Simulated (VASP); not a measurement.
# KCl: energy along a vibration (SMASS = -2)

KCl, P4mm (no. 99), 2 atoms in the cell. R2SCAN, energy along a line of displacements; PAW potentials K_sv, Cl (PBE set).

Space group without the displacement: Pm-3m (no. 221); Mode: optical mode at Gamma along x; Step along the mode (Å): 0.01.

## Input

INCAR:
```
ALGO     = Normal         # electronic algorithm
EDIFF    = 1E-8           # SCF threshold, eV
ENCUT    = 390            # plane-wave cutoff, eV
IBRION   = 0              # ionic algorithm
ISMEAR   = 0              # smearing method
ISYM     = 0            
IWAVPR   = 11           
KPAR     = 2            
LASPH    = True           # aspherical terms in the spheres
LCHARG   = False          # write CHGCAR
LMIXTAU  = True         
LREAL    = False          # projectors in reciprocal space
LWAVE    = False          # write WAVECAR
METAGGA  = R2SCAN         # meta-GGA
NELMIN   = 4            
NSW      = 9              # ionic steps
POTIM    = 1              # step
PREC     = Accurate       # precision mode
SIGMA    = 0.03           # smearing width, eV
SMASS    = -2            
```

KPOINTS:
```
Automatic mesh
0
Gamma
  6 6 6
  0 0 0
```

POSCAR:
```
KCl
1.0
    3.8391960000      0.0000000000      0.0000000000
    0.0000000000      3.8391960000      0.0000000000
    0.0000000000      0.0000000000      3.8391960000
K Cl
1 1
Direct
   -0.0049544814      0.0000000000      0.0000000000
    0.5054643667      0.5000000000      0.5000000000

    0.0047553063   0.0000000000   0.0000000000
   -0.0052446937   0.0000000000   0.0000000000
```

Commands:
```
cat potpaw_PBE.64/K_sv/POTCAR potpaw_PBE.64/Cl/POTCAR > POTCAR
mpirun -np 2 vasp_std > vasp.out
```

## Result

- Harmonic frequency (THz, negative if unstable): 3.19
- Force constant (eV/Å²): 0.77
- Cubic term (eV/Å³): 0.0
- Quartic term (eV/Å⁴): -5

Energy along the mode:

| Displacement (Å) | Energy (meV) |
|---|---|
| -0.040 | 0.606 |
| -0.030 | 0.344 |
| -0.020 | 0.154 |
| -0.010 | 0.039 |
| 0.000 | 0.000 |
| 0.010 | 0.039 |
| 0.020 | 0.154 |
| 0.030 | 0.344 |
| 0.040 | 0.606 |

OSZICAR:
```
N       E                     dE             d eps       ncg     rms          rms(c)
DAV:   1     0.732319683092E+02    0.73232E+02   -0.64214E+03  2696   0.985E+02
DAV:   2    -0.161336479796E+02   -0.89366E+02   -0.84617E+02  3708   0.257E+02
DAV:   3    -0.203643958210E+02   -0.42307E+01   -0.42124E+01  3512   0.511E+01
DAV:   4    -0.205234570875E+02   -0.15906E+00   -0.15881E+00  4304   0.906E+00
DAV:   5    -0.205250729936E+02   -0.16159E-02   -0.16157E-02  3488   0.101E+00    0.323E+00
DAV:   6    -0.167312103994E+02    0.37939E+01   -0.15507E+00  4240   0.131E+01    0.287E+00
DAV:   7    -0.160963640906E+02    0.63485E+00   -0.31093E-01  5232   0.625E+00    0.796E-01
DAV:   8    -0.165672458427E+02   -0.47088E+00   -0.36918E-01  2708   0.602E+00    0.100E+00
DAV:   9    -0.161784301188E+02    0.38882E+00   -0.18491E-01  3048   0.537E+00    0.700E-01
DAV:  10    -0.163751024408E+02   -0.19667E+00   -0.69571E-02  2688   0.368E+00    0.149E-01
DAV:  11    -0.163930510186E+02   -0.17949E-01   -0.11973E-02  3104   0.131E+00    0.107E-01
DAV:  12    -0.163880357647E+02    0.50153E-02   -0.92160E-03  2888   0.860E-01    0.916E-02
[... left out ...]
DAV:   4    -0.163938707924E+02    0.37689E-04   -0.55865E-05  3004   0.749E-02    0.589E-03
DAV:   5    -0.163939088543E+02   -0.38062E-04   -0.27664E-05  2896   0.611E-02    0.377E-03
DAV:   6    -0.163939095622E+02   -0.70789E-06   -0.11021E-06  3500   0.113E-02    0.175E-03
DAV:   7    -0.163939090093E+02    0.55284E-06   -0.86250E-07  3016   0.108E-02    0.140E-03
DAV:   8    -0.163939095830E+02   -0.57371E-06   -0.47533E-07  2952   0.793E-03    0.617E-04
DAV:   9    -0.163939096601E+02   -0.77020E-07   -0.11432E-07  3052   0.384E-03    0.238E-04
DAV:  10    -0.163939096885E+02   -0.28463E-07   -0.21384E-08  3224   0.144E-03    0.223E-04
DAV:  11    -0.163939096960E+02   -0.74388E-08   -0.21323E-09  2188   0.580E-04
      9 T=   745. E= -.16297557E+02 F= -.16393910E+02 E0= -.16393910E+02  EK= 0.96352E-01 SP= 0.00E+00 SK= 0.00E+00
```

Limits: NELMIN = 4 forces that many electronic steps, so a loose EDIFF looks better here than it is.

VASP 6.6.1 took 623 s on 2 cores (Intel Xeon Platinum 8259CL @ 2.50GHz (Skylake/Cascade Lake)), a shared host.
